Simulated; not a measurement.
Li3As in the BiF3-type structure, relaxed with r2SCAN: 3 runs, each a calculation of independent-particle optics. Space group Fm-3m (No. 225), cubic; conventional cell a = 6.108 Å, 14.24 Å³ an atom. Li has 4 Li at 2.64 Å and 4 As at 2.64 Å; Li has 8 Li at 2.64 Å and 6 As at 3.05 Å; As has 14 Li at 2.64–3.05 Å. (Calculated; spin-unpolarised; the phase may be known or hypothetical.)

```
CELL_PARAMETERS angstrom
0.00000 3.05386 3.05386
3.05386 0.00000 3.05386
3.05386 3.05386 0.00000
ATOMIC_POSITIONS crystal
Li 0.25000 0.25000 0.25000
Li 0.75000 0.75000 0.75000
Li 0.50000 0.50000 0.50000
As 0.00000 0.00000 0.00000
```

On meshes this coarse, single peaks can be features of the mesh. No local fields, no excitons; the zone sum runs over the cells of the mesh, and ε∞ includes the bands left out of the spectrum. Up to four peaks are listed, those above 15 % of the tallest and inside the complete range; the four can differ from row to row.

```json
{"functional": "PBE", "k mesh": "6×6×6", "broadening (eV)": "0.1", "scissors (eV)": "0.00", "range (eV)": "0–12", "direct gap on the mesh before scissors (eV)": "2.40", "ε∞ xx": "9.43", "ε∞ yy": "9.43", "ε∞ zz": "9.43", "complete up to (eV)": "12.0", "tallest peaks of mean ε₂ (eV)": "3.80"}
{"functional": "r2SCAN", "k mesh": "6×6×6", "broadening (eV)": "0.1", "scissors (eV)": "0.00", "range (eV)": "0–12", "direct gap on the mesh before scissors (eV)": "3.10", "ε∞ xx": "7.79", "ε∞ yy": "7.79", "ε∞ zz": "7.79", "complete up to (eV)": "12.0", "tallest peaks of mean ε₂ (eV)": "4.30"}
{"functional": "PBE", "k mesh": "6×6×6", "broadening (eV)": "0.1", "scissors (eV)": "0.83 (to HSE06)", "range (eV)": "0–12", "direct gap on the mesh before scissors (eV)": "2.40", "ε∞ xx": "8.02", "ε∞ yy": "8.02", "ε∞ zz": "8.02", "complete up to (eV)": "12.0", "tallest peaks of mean ε₂ (eV)": "4.60"}
```

The fundamental gap is indirect (1.18 eV with PBE on 6×6×6); the table holds the direct one.

Spin-orbit coupling is left out.

Time and hardware: 3 timed runs behind this (inputs of 4 atoms) took 3.3 to 6.3 s of wall time each, on 4 threads of Arm Neoverse V1. Launch command: `dft run input.yaml --threads 4 --pin off --max-ram 3686MiB --backend cpu --events-out ev --progress --plain --runs-dir out`. The hosts were shared with other jobs. The program was a development build.
